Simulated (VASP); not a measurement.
## LiBr (strained rocksalt): one r²SCAN single-point calculation in two programs

```
Li Br
1.0
     0.00000    2.79436    2.79436
     2.79436    0.00000    2.79436
     2.79436    2.79436    0.00000
Li Br
1 1
Direct
  0.00000 0.00000 0.00000
  0.50000 0.50000 0.50000
```

Datasets and cutoffs are each program's own. VASP's cell holds 10 valence electrons and the unnamed code's 10. The unnamed code's stress includes a Pulay correction; VASP's doesn't.

Cutoffs: 520 eV in VASP, 500 eV in the unnamed code. k meshes: 8×8×8 and 8×8×8.

```json
{"": "gap between bands v and c", "VASP": "5.67 eV", "unnamed code": "5.60 eV"}
{"": "least direct gap", "VASP": "5.67 eV", "unnamed code": "5.60 eV"}
{"": "pressure", "VASP": "-1.8 GPa", "unnamed code": "-1.4 GPa"}
```

Band v is the last that the valence electrons fill when counted band by band, and c is the next. Levels in eV from the top of v, the unnamed code:

| point | v−1 | v | c | c+1 |
| --- | --- | --- | --- | --- |
| Γ | 0.00 | 0.00 | 5.60 | 11.18 |
| X | -1.06 | -1.06 | 6.93 | 7.81 |
| K | -1.72 | -0.80 | 7.37 | 9.35 |
| L | -0.26 | -0.26 | 6.37 | 8.91 |
| W | -1.99 | -1.07 | 8.65 | 9.39 |

VASP:

| point | v−1 | v | c | c+1 |
| --- | --- | --- | --- | --- |
| Γ | 0.00 | 0.00 | 5.67 | 11.17 |
| X | -1.06 | -1.06 | 7.06 | 7.81 |
| K | -1.71 | -0.80 | 7.42 | 9.39 |
| L | -0.26 | -0.26 | 6.35 | 8.88 |
| W | -1.99 | -1.05 | 8.77 | 9.36 |

Time and hardware: the r2SCAN single point behind this (2 atoms in its input) took 40 s of wall time on one MPI rank of Intel Xeon 6975P-C. The command was `mpirun -np 1 vasp_std`. The host was shared with other jobs, which can slow a run.
